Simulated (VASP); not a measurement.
# CdTe: gap at finite temperature by one special displaced supercell, 2 variants

CdTe, F-43m (no. 216), 2 atoms in the cell. LDA, special (one-shot) thermal displacements in a supercell; PAW potentials Te, Cd (LDA set).

| Variation | Zero-point change of the gap (meV) | Gap with the atoms at rest (eV) | Atoms | Time (s) |
|---|---|---|---|---|
| one-shot structures of the same supercell | -5 | 0.636 | 54 | 2664 |
| levels with spin-orbit coupling (averaged over the edge states that stay equal with it) | -3 | 0.357 | 54 | 4112 |

Limits: The shift is that of supercells of 54 atoms and isn't converged in their size; the gap is that between states which the supercell folds onto Gamma, and can miss the true band edges; row 1: runs without spin-orbit coupling miss its shifts and splittings of the bands, which are large with heavy elements; in this polar crystal the coupling to long waves, often the larger part of the shift, is missing.

## Input of the first row

INCAR.step1:
```
SYSTEM = CdTe
PREC = Accurate
ENCUT = 320
EDIFF = 1E-8
LREAL = .FALSE.
LASPH = .TRUE.
LWAVE = .FALSE.
LCHARG = .FALSE.
ALGO = Normal
NELM = 100
ISMEAR = 0
SIGMA = 0.01
EFERMI = MIDGAP
GGA = CA
IBRION = 2
ISIF = 3
NSW = 60
EDIFFG = -0.001
```

INCAR.step2:
```
PREC = Accurate ; ENCUT = 320
EDIFF = 1E-7 ; LREAL = F
LASPH = T ; LWAVE = F
LCHARG = F ; ALGO = Normal
NELM = 100 ; ISMEAR = 0
SIGMA = 0.01 ; EFERMI = MIDGAP
GGA = CA ; IBRION = 6
NFREE = 2 ; POTIM = 0.015
NSW = 1 ; PHON_LMC = T
PHON_NSTRUCT = 0 ; PHON_NTLIST = 5
PHON_TLIST = 0.0 150.0 300.0 450.0 600.0 ; KPAR = 2
```

INCAR.step3:
```
PREC = Normal ; ENCUT = 320
EDIFF = 1E-6 ; LREAL = Auto
LASPH = T ; LWAVE = F
LCHARG = F ; ALGO = Normal
NELM = 100 ; ISMEAR = 0
SIGMA = 0.01 ; EFERMI = MIDGAP
GGA = CA ; NCORE = 2
NBANDS = 267
```

KPOINTS.step1:
```
k-points
0
Gamma
  8 8 8
```

KPOINTS.step2:
```
Automatic mesh
0
Gamma
  2 2 2
  0 0 0
```

POSCAR.step1:
```
CdTe
1.0
    0.0000000000      3.2050000000      3.2050000000
    3.2050000000      0.0000000000      3.2050000000
    3.2050000000      3.2050000000      0.0000000000
Te Cd
1 1
Direct
    0.7500000000      0.7500000000      0.7500000000
    0.0000000000      0.0000000000      0.0000000000
```

POSCAR.step2:
```
Te Cd
 1.0000000000000000
     0.0000000000000000    9.6262104153749846    9.6262104153749846
     9.6262104153749846    0.0000000000000000    9.6262104153749846
     9.6262104153749846    9.6262104153749846    0.0000000000000000
 Te  Cd
  27  27
Direct
  0.2500000000000000  0.2500000000000000  0.2500000000000000
  0.2500000000000000  0.2500000000000000  0.5833333333333333
  0.2500000000000000  0.2500000000000000  0.9166666666666665
  0.2500000000000000  0.5833333333333333  0.2500000000000000
  0.2499999999999998  0.5833333333333330  0.5833333333333335
  0.2500000000000000  0.5833333333333335  0.9166666666666665
  0.2500000000000000  0.9166666666666665  0.2500000000000000
  0.2500000000000001  0.9166666666666669  0.5833333333333331
  0.2500000000000000  0.9166666666666665  0.9166666666666665
  0.5833333333333333  0.2500000000000000  0.2500000000000000
  0.5833333333333330  0.2499999999999998  0.5833333333333335
  0.5833333333333335  0.2500000000000000  0.9166666666666665
  0.5833333333333333  0.5833333333333333  0.2500000000000000
  0.5833333333333333  0.5833333333333333  0.5833333333333333
  0.5833333333333333  0.5833333333333333  0.9166666666666667
  0.5833333333333331  0.9166666666666665  0.2500000000000001
  0.5833333333333333  0.9166666666666667  0.5833333333333333
  0.5833333333333335  0.9166666666666665  0.9166666666666665
  0.9166666666666665  0.2500000000000000  0.2500000000000000
  0.9166666666666669  0.2500000000000001  0.5833333333333331
  0.9166666666666665  0.2500000000000000  0.9166666666666665
  0.9166666666666665  0.5833333333333331  0.2500000000000001
  0.9166666666666667  0.5833333333333333  0.5833333333333333
  0.9166666666666665  0.5833333333333335  0.9166666666666665
  0.9166666666666665  0.9166666666666665  0.2500000000000000
  0.9166666666666665  0.9166666666666665  0.5833333333333335
  0.9166666666666665  0.9166666666666665  0.9166666666666665
  0.0000000000000000  0.0000000000000000 -0.0000000000000000
  0.0000000000000000  0.0000000000000000  0.3333333333333333
  0.0000000000000000  0.0000000000000000  0.6666666666666666
  0.0000000000000000  0.3333333333333333 -0.0000000000000000
 -0.0000000000000000  0.3333333333333333  0.3333333333333334
  0.0000000000000001  0.3333333333333334  0.6666666666666665
  0.0000000000000000  0.6666666666666666 -0.0000000000000000
  0.0000000000000000  0.6666666666666667  0.3333333333333333
 -0.0000000000000001  0.6666666666666665  0.6666666666666667
  0.3333333333333333  0.0000000000000000 -0.0000000000000000
  0.3333333333333333 -0.0000000000000000  0.3333333333333334
  0.3333333333333334  0.0000000000000001  0.6666666666666665
  0.3333333333333333  0.3333333333333333 -0.0000000000000000
  0.3333333333333333  0.3333333333333333  0.3333333333333333
  0.3333333333333333  0.3333333333333333  0.6666666666666667
  0.3333333333333333  0.6666666666666666 -0.0000000000000000
  0.3333333333333335  0.6666666666666669  0.3333333333333331
  0.3333333333333335  0.6666666666666669  0.6666666666666664
  0.6666666666666666  0.0000000000000000 -0.0000000000000000
  0.6666666666666667  0.0000000000000000  0.3333333333333333
  0.6666666666666665 -0.0000000000000001  0.6666666666666667
  0.6666666666666666  0.3333333333333333 -0.0000000000000000
  0.6666666666666669  0.3333333333333335  0.3333333333333331
  0.6666666666666669  0.3333333333333335  0.6666666666666664
  0.6666666666666666  0.6666666666666666 -0.0000000000000000
  0.6666666666666666  0.6666666666666666  0.3333333333333334
  0.6666666666666666  0.6666666666666666  0.6666666666666666
```

Commands (each step's output is kept before the next begins; the step before writes the POSCAR.T files):
```
cat potpaw_LDA.64/Te/POTCAR potpaw_LDA.64/Cd/POTCAR > POTCAR
cp INCAR.step1 INCAR
cp KPOINTS.step1 KPOINTS
cp POSCAR.step1 POSCAR
mpirun -np 8 vasp_std > vasp.out
cp CONTCAR POSCAR
cp INCAR.step2 INCAR
cp KPOINTS.step2 KPOINTS
cp POSCAR.step2 POSCAR
mpirun -np 8 vasp_std > vasp.out
cp INCAR.step3 INCAR
mpirun -np 8 vasp_std > vasp.out
cp POSCAR.T=0. POSCAR
mpirun -np 8 vasp_std > vasp.out
cp POSCAR.T=150. POSCAR
mpirun -np 8 vasp_std > vasp.out
cp POSCAR.T=300. POSCAR
mpirun -np 8 vasp_std > vasp.out
cp POSCAR.T=450. POSCAR
mpirun -np 8 vasp_std > vasp.out
cp POSCAR.T=600. POSCAR
mpirun -np 8 vasp_std > vasp.out
```

VASP 6.6.1 took 2664 s on 8 cores (Intel Xeon 6975P-C (Granite Rapids)), a shared host.
